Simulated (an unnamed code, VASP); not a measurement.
# HfH8 in VASP and in the unnamed code

Contents of INCAR:

```
SYSTEM = HfH8
PREC = Accurate
ENCUT = 600
EDIFF = 1E-6
ISMEAR = 0
SIGMA = 0.1
LREAL = .False.
LASPH = .True.
NELM = 80
ALGO = Normal
ISIF = 3
LWAVE = .False.
LCHARG = .False.
GGA = PE
IBRION = 2
NSW = 90
EDIFFG = -0.04
```

Contents of KPOINTS:

```
Automatic mesh
0
Gamma
  4 4 4
  0 0 0
```

Contents of POSCAR:

```
HfH8
1.0
    0.0000000000      3.3331832600      3.3331832600
    3.3331832600      0.0000000000      3.3331832600
    3.3331832600      3.3331832600      0.0000000000
Hf H
1 8
Direct
    0.2500000000      0.2500000000      0.2500000000
    0.8493740900      0.1506259100      0.1506259100
    0.1506259100      0.8493740900      0.8493740900
    0.1506259100      0.8493740900      0.1506259100
    0.8493740900      0.1506259100      0.8493740900
    0.1506259100      0.1506259100      0.8493740900
    0.8493740900      0.8493740900      0.1506259100
    0.7500000000      0.7500000000      0.7500000000
    0.5000000000      0.5000000000      0.5000000000
```

Input for the unnamed code:

```yaml
crystal:
  lattice:
    - [0.0, 3.33318326, 3.33318326]
    - [3.33318326, 0.0, 3.33318326]
    - [3.33318326, 3.33318326, 0.0]
  atoms:
    - { symbol: Hf, position: [0.25, 0.25, 0.25] }
    - { symbol: H, position: [0.84937409, 0.15062591, 0.15062591] }
    - { symbol: H, position: [0.15062591, 0.84937409, 0.84937409] }
    - { symbol: H, position: [0.15062591, 0.84937409, 0.15062591] }
    - { symbol: H, position: [0.84937409, 0.15062591, 0.84937409] }
    - { symbol: H, position: [0.15062591, 0.15062591, 0.84937409] }
    - { symbol: H, position: [0.84937409, 0.84937409, 0.15062591] }
    - { symbol: H, position: [0.75, 0.75, 0.75] }
    - { symbol: H, position: [0.5, 0.5, 0.5] }
basis:
  ecutwfc: 420
kpoints:
  mp_grid: { grid: [4, 4, 4] }
hamiltonian:
  xc: pbe
scf:
  occupations: { method: gaussian, width: 0.1 }
  lower_state_search: "off"
output:
  forces: true
  stress: true
  eigenvalues: true
relax:
  adjacent_minimum: "off"
  f_tol: 0.04
  max_steps: 70
  cell: { stress_tol: 0.4 }
```

Alike in both runs: task relaxation of cell and atoms; functional PBE; k mesh 4 × 4 × 4; occupations gaussian, width 0.1 eV; no spin polarisation.

|  | VASP | unnamed code |
| --- | --- | --- |
| version | VASP 6.6.1 | unnamed code |
| potentials or method | VASP PAW PBE potentials, release 64 (Hf_pv, H) | scalar-relativistic, plane waves, PAW |
| plane-wave cutoff (eV) | 600 | 420 |
| valence electrons in the cell | 18 | 34 |

The unnamed code gave:

- gap on the k mesh at the Fermi level, each at its own relaxed structure (eV): none
- relaxed volume (Å³/atom): 5.40
- relaxed cell length with the largest relative difference (Å): 4.096
- energy change over the relaxation (meV/atom): -364

**Question.** Which values does VASP return?

**Answer.** gap on the k mesh at the Fermi level, each at its own relaxed structure (eV): none; relaxed volume (Å³/atom): 5.35; relaxed cell length with the largest relative difference (Å): 4.085; energy change over the relaxation (meV/atom): -371.

A gap of «none» marks a metal or a gap that the smearing closes. The two sets of potentials don't hold the same shells in valence.

Caveats: the k mesh is coarse (spacing up to 0.41 Å⁻¹), so the values aren't converged; the volume moved by over 15 % (VASP). The runs have no spin-orbit coupling, so splittings on Hf are missing.

Cost of the runs:

|  | VASP | unnamed code |
| --- | --- | --- |
| wall time | not given | 7.1 s |
| run on | 1 core | 1 thread |
| processor | AMD EPYC 7R13 (Zen 3) | Intel Xeon 6975P-C (Granite Rapids) |
| launch command | `mpirun -np 1 vasp_std > vasp.out` | `dft run input.yaml --threads 1 --pin off --max-ram 2048MiB --backend cpu --events-out ev --progress --plain --runs-dir out` |

Each time is that of a single run on a host shared with other jobs, which can slow it. The unnamed code's time covers its whole relaxation, of 8 steps. The unnamed code was a development build.
